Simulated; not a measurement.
# YbFe2: two electronic states of one cell

An SCF can end in more than one state. Here YbFe2, a thin slab cut from a crystal, is run from each state found earlier: which lies lowest, and what else changes?

Method: DFT, r2SCAN, dipole correction along c and an applied field of 0.246 V/Å, plane waves, PAW.

### 1 The structure

Cell: a = 4.989 Å, b = 5.090 Å, c = 19.741 Å, α = 90.00°, β = 90.00°, γ = 60.39°. First neighbours, in Å: Yb1: 9 Fe at 2.73 to 3.22, 3 Yb at 3.10 to 3.19; Yb2: 6 Fe at 2.88 to 3.16, 3 Yb at 3.10 to 3.19; Fe3: 5 Fe at 2.46 to 2.63; Fe4: 5 Fe at 2.46 to 2.63; Fe5: 3 Fe at 2.51 to 2.60, 4 Yb at 2.73 to 2.97; Fe6: 5 Fe at 2.47 to 2.58.

The coordinates stand in the input below.

The states: A, Fe3 up, Fe4 up, Fe5 up, Fe6 up (collinear spin); B, Fe3 up, Fe4 down, Fe5 up, Fe6 down (collinear spin). Each run reads its own saved solution as saved_state.

### 2 State A: the run

Input file input.yaml:

```yaml
crystal:
  lattice:
    - [4.989483, 0.0, 0.0]
    - [2.514836, -4.424908, 0.0]
    - [0.0, 0.0, 19.7408084]
  atoms:
    - { symbol: Yb, position: [0.222295, 0.156203, 0.51081421], spin: 1.0 }
    - { symbol: Yb, position: [0.552332, 0.50727, 0.56941986], spin: 1.0 }
    - { symbol: Fe, position: [0.68439, 0.674796, 0.43331233], spin: 4.0 }
    - { symbol: Fe, position: [0.702163, 0.18245, 0.43058014], spin: 4.0 }
    - { symbol: Fe, position: [0.837808, 0.871913, 0.53959316], spin: 4.0 }
    - { symbol: Fe, position: [0.179917, 0.675078, 0.43755907], spin: 4.0 }
kpoints:
  mp_grid: { grid: [4, 4, 1], shift: [0.5, 0.0, 0.0] }
magnetization:
  spin_polarized: true
scf:
  occupations: { method: fermi_dirac }
  lower_state_search: "off"
  max_iter: 200
hamiltonian:
  pseudopotentials: { kind: paw }
  xc: r2scan
efield:
  axis: 3
  dipole_correction: true
  amplitude: 0.246
basis:
  ecutwfc: 500
  fft_grid_basis: typed
output:
  forces: true
  stress: true
  eigenvalues: true
  bader: true
  populations: true
  elf: true
  write_potential: true
  volumetric_format: npy
  dos:
    e_range: [-12, 8]
    de: 0.05
    projected: { site_lists: { Fe: [Fe], Yb: [Yb] } }
    method: { smearing: { sigma: 0.1, scheme: gaussian } }
  write_potential_components: true
checkpoint:
  read: saved_state
```

What it wrote, shortened:

```text
Warning: RAYON_NUM_THREADS=2 ignored (pool sized by the plan → 2); use --threads N
Yb: projections on atomic orbitals take those of the free atom [Kr 4d10] 4f14 5s2 5p6 5d0 6s2, of charge +0.00 (hamiltonian.pseudopotentials.projection_atoms); the dataset's partial waves leave at most 1.5e-4 of an orbital's norm unspanned inside its sphere
[...]
Pseudopotentials: kind: paw
Pseudopotential: Yb, paw, valence charge 24, recommended cutoff 500 eV (meta_gga), Yb.paw
Pseudopotential: Fe, paw, valence charge 16, recommended cutoff 500 eV (meta_gga), Fe.paw
Functional definition: r2SCAN
[...]
Crystal: 6 atoms, lattice volume = 435.838 Å³
Basis set: ecut = 500 eV, 11063 PW (Γ), exchange–correlation on 160×160×576 points (64 copies of the dense FFT grid, shifted against one another)
Bands: 78, of which v1, the nominal top of the filled ones, is band 56 counted from 1 (55 counted from 0)
Symmetry: 1 space group operations
k-points: 8 of 16 (time reversal used)
[...]
Starting moments: Σ|m| = 18 μB on 6 of 6 sites; this step starts from the density that it was given
[...]
spin=Collinear: LDOS preconditioning applied to the charge; magnetization (m = ρ↑ − ρ↓) channel mixes plain (no charge-response kernel on spin).
[...]
spin-set hold released at iteration 15 (site moments' squared step at or under half its running peak, from the soft ceiling on): the magnetisation degrees of freedom join the quasi-Newton model from the next iteration; the mixer history was flushed
[...]
WARN: The output density's exchange-correlation potential varies sharply where the density is thin. Do not read a vacuum level from v_tot or v_xc, or from such a field of the output density. On a cell that repeats whose density bears no net charge and no dipole along the vacuum's axis use [...]
Free energy (F): -45549.868900 eV
[...]
E sigma→0 (E₀):  -45549.728197 eV
Entropy (-TS):   -0.281406 eV (-46.901 meV/atom)
Fermi energy:    0.985071 eV
Dipole field:    D = 0.125783 V/Å  (p = 0.302961 e·Å, saw-weighted, corrected)
Work function:   not extracted (applied field tilts the vacuum); planar V_es + V_field profile in the machine report
Levels:          The Fermi level and band energies are counted from a zero that moves with the ramp; work functions are not
[...]
--- Forces (eV/Å), atoms counted from 1 ---
  atom   1  Yb    -0.56026928    -0.70807923    -0.47889099
  atom   2  Yb    -0.34605001    -0.05877763     0.78899734
  atom   3  Fe     0.33862571    -0.19954609     0.36713840
  atom   4  Fe    -0.17838292     0.30686591     0.58576091
  atom   5  Fe     0.66794717     0.66167015    -1.60936552
  atom   6  Fe     0.07812961    -0.00213039     0.34639097
[...]
--- Stress (GPa, compression-positive) ---
       -0.006495       0.096868      -0.135803
        0.096866      -0.093334       0.047883
       -0.135804       0.047879      -0.732393
  P = ⅓ Tr σ = -0.2774 GPa (-2.774 kbar)
--- Band table (eV; the first three rows and the last of 16) ---
[...]
--- Löwdin populations: 6 sites ---
  site symbol       q [e]    m [muB]
     0     Yb     24.8218    -0.5133
     1     Yb     24.1271    -0.3439
     2     Fe     15.5697     2.9841
     3     Fe     15.5453     3.0481
     4     Fe     15.5196     2.8955
     5     Fe     15.5710     2.9454
  spilling = 0.007549 (of n_electrons = 112.000000)
--- Bader charges: 6 sites ---
  site symbol  charge [e]  shift [e]    m [muB]
     0     Yb      1.0011     0.0000    -0.1800
     1     Yb      1.0066     0.0000    -0.1633
     2     Fe     -0.3277     0.0000     2.7552
     3     Fe     -0.2707     0.0000     2.8318
     4     Fe     -1.0623     0.0000     2.6300
     5     Fe     -0.3470     0.0000     2.7092
  estimated error of the sums over rays = 6.9e-4 e
```

Run time: 5.4 min. Hardware: 2 threads of an x86-64 CPU, shared host; peak memory 1.9 GiB.

### 3 What state A looks like

Counts of states in windows (eV from the Fermi level; Gaussian smearing of 0.1 eV), total and projected:

```
from    to  total     up   down  Fe s  Fe d  Yb d   Yb f
-7.0  -6.0   0.40   0.15   0.25  0.23  0.03  0.03   0.00
-6.0  -5.0   1.17   0.61   0.56  0.62  0.20  0.13   0.00
-5.0  -4.0   4.02   3.61   0.41  0.48  2.97  0.33   0.01
-4.0  -3.0   9.64   8.67   0.98  0.56  8.18  0.55   0.05
-3.0  -2.0   9.54   7.65   1.89  0.64  7.56  0.78   0.10
-2.0  -1.0   6.56   2.31   4.25  0.43  3.99  0.93   0.80
-1.0   0.0  32.63  14.22  18.39  0.34  3.92  1.10  26.52
 0.0   1.0   7.52   1.82   5.69  0.45  4.02  1.61   0.39
 1.0   2.0   7.25   1.96   5.29  0.35  4.45  1.62   0.06
 2.0   3.0   7.00   2.74   4.26  0.38  2.52  3.14   0.02
 3.0   4.0   5.85   2.44   3.41  0.38  0.96  2.59   0.01
 4.0   5.0   5.39   2.52   2.88  0.26  0.37  1.73   0.00
```

Gathered by element (positive charge: electrons given up): Löwdin charges also hold the electrons that the projection spills.

```
element  atoms  Bader charge (e)  Bader volume (Å³)  Löwdin charge (e)  Bader moment, size (μB)
     Yb      2    +1.00 to +1.01       20.1 to 26.6     -0.82 to -0.13             0.16 to 0.18
     Fe      4    -1.06 to -0.27       23.0 to 33.5     +0.43 to +0.48             2.63 to 2.83
```

The Löwdin projection spills 0.8 % of the electrons and depends on the orbitals chosen; where it disagrees with Bader's partition, neither is an observable.

The main site moments: Fe3 up, Fe4 up, Fe5 up, Fe6 up.

### 4 State B: the run

Edit input.yaml of step 2 so:

```diff
@@ -7,7 +7,7 @@
     - { symbol: Yb, position: [0.222295, 0.156203, 0.51081421], spin: 1.0 }
-    - { symbol: Yb, position: [0.552332, 0.50727, 0.56941986], spin: 1.0 }
+    - { symbol: Yb, position: [0.552332, 0.50727, 0.56941986], spin: -1.0 }
     - { symbol: Fe, position: [0.68439, 0.674796, 0.43331233], spin: 4.0 }
-    - { symbol: Fe, position: [0.702163, 0.18245, 0.43058014], spin: 4.0 }
+    - { symbol: Fe, position: [0.702163, 0.18245, 0.43058014], spin: -4.0 }
     - { symbol: Fe, position: [0.837808, 0.871913, 0.53959316], spin: 4.0 }
-    - { symbol: Fe, position: [0.179917, 0.675078, 0.43755907], spin: 4.0 }
+    - { symbol: Fe, position: [0.179917, 0.675078, 0.43755907], spin: -4.0 }
 kpoints:
@@ -34,3 +34,2 @@
   eigenvalues: true
-  bader: true
   populations: true
```

What it wrote, shortened:

```text
Warning: RAYON_NUM_THREADS=2 ignored (pool sized by the plan → 2); use --threads N
Yb: projections on atomic orbitals take those of the free atom [Kr 4d10] 4f14 5s2 5p6 5d0 6s2, of charge +0.00 (hamiltonian.pseudopotentials.projection_atoms); the dataset's partial waves leave at most 1.5e-4 of an orbital's norm unspanned inside its sphere
[...]
[... 4 set-up lines as earlier in the session ...]
[...]
Crystal: 6 atoms, lattice volume = 435.838 Å³
Basis set: ecut = 500 eV, 11063 PW (Γ), exchange–correlation on 160×160×576 points (64 copies of the dense FFT grid, shifted against one another)
Bands: 78, of which v1, the nominal top of the filled ones, is band 56 counted from 1 (55 counted from 0)
[... 1 set-up line as earlier in the session ...]
k-points: 8 of 16 (time reversal used)
[...]
WARN: The output density's exchange-correlation potential varies sharply where the density is thin. Do not read a vacuum level from v_tot or v_xc, or from such a field of the output density. On a cell that repeats whose density bears no net charge and no dipole along the vacuum's axis use [...]
Work function:   not extracted (applied field tilts the vacuum); planar V_es + V_field profile in the machine report
Levels:          The Fermi level and band energies are counted from a zero that moves with the ramp; work functions are not
[...]
--- Forces (eV/Å), atoms counted from 1 ---
  atom   1  Yb    -0.38559697    -0.82893870    -0.54625534
  atom   2  Yb    -0.39158648    -0.08709620     0.79947277
  atom   3  Fe     0.40825378    -0.16616569     0.42073528
  atom   4  Fe    -0.09156166     0.08641362     0.01682351
  atom   5  Fe     0.30420244     0.87915222    -0.52050749
  atom   6  Fe     0.15629603     0.11666662    -0.17028653
[...]
--- Stress (GPa, compression-positive) ---
        0.614180       0.003595      -0.362416
        0.003626       0.487620       0.127700
       -0.362294       0.127527       0.075277
  P = ⅓ Tr σ = 0.3924 GPa (3.924 kbar)
--- Band table (eV; the first three rows and the last of 16) ---
[...]
--- Löwdin populations: 6 sites ---
  site symbol       q [e]    m [muB]
     0     Yb     24.9268     0.1177
     1     Yb     24.1488     0.0684
     2     Fe     15.5680     2.8888
     3     Fe     15.4971    -3.0928
     4     Fe     15.4481     2.9008
     5     Fe     15.5453    -2.9293
  spilling = 0.007732 (of n_electrons = 112.000000)
```

It took 4.2 min on 2 threads of an x86-64 CPU, shared host; peak memory 2 GiB.

### 5 What state B looks like

Counts of states in windows (eV from the Fermi level; Gaussian smearing of 0.1 eV), total and projected:

```
from    to  total     up   down  Fe s   Fe d  Yb d   Yb f
-7.0  -6.0   0.50   0.25   0.25  0.29   0.04  0.03   0.00
-6.0  -5.0   1.15   0.54   0.61  0.63   0.20  0.14   0.00
-5.0  -4.0   3.41   1.31   2.09  0.45   2.33  0.34   0.01
-4.0  -3.0  12.85   6.57   6.28  0.58  11.27  0.63   0.07
-3.0  -2.0   6.65   3.54   3.11  0.53   5.22  0.52   0.06
-2.0  -1.0   4.67   2.38   2.29  0.46   2.31  0.89   0.47
-1.0   0.0  34.80  17.40  17.42  0.42   5.29  1.40  26.90
 0.0   1.0   8.21   4.06   4.15  0.35   5.31  1.36   0.38
 1.0   2.0   6.94   3.49   3.45  0.31   4.13  1.60   0.05
 2.0   3.0   6.75   3.25   3.50  0.46   2.03  3.23   0.02
 3.0   4.0   5.81   3.08   2.73  0.41   0.78  2.70   0.01
 4.0   5.0   4.41   2.21   2.20  0.21   0.26  1.55   0.00
```

By element, from the tables in the log (a charge is positive for electrons lost): Löwdin charges also hold the electrons that the projection spills.

```
element  atoms  Löwdin charge (e)  sphere moment, size (μB)
     Yb      2     -0.93 to -0.15              0.11 to 0.12
     Fe      4     +0.43 to +0.55              2.70 to 2.94
```

The Löwdin projection spills 0.8 % of the electrons and depends on the orbitals chosen; where it disagrees with Bader's partition, neither is an observable.

The main site moments: Fe3 up, Fe4 down, Fe5 up, Fe6 down.

### 6 Results

```
state  free energy (meV/atom)  largest site moment (μB)  size of the net moment (μB/cell)  gap (eV)  pressure (GPa)  largest force (eV/Å)  SCF cycles
    A                     0.0                      2.94                             10.58     metal            -0.3                  1.86          40
    B                   196.7                      2.94                              0.02     metal             0.4                  1.07          34
```

What this shows: State A wins by 196.7 meV per atom over B. The atoms are far from rest (forces to 1.9 eV/Å), so order and character hold for this geometry alone. Every run converged, so convergence alone does not show that a state is the lowest.

Keep in mind: the exchange-correlation potential is rough where the density is thin; the k mesh is coarse for a cell without a gap; stress is the mean over slab and vacuum.
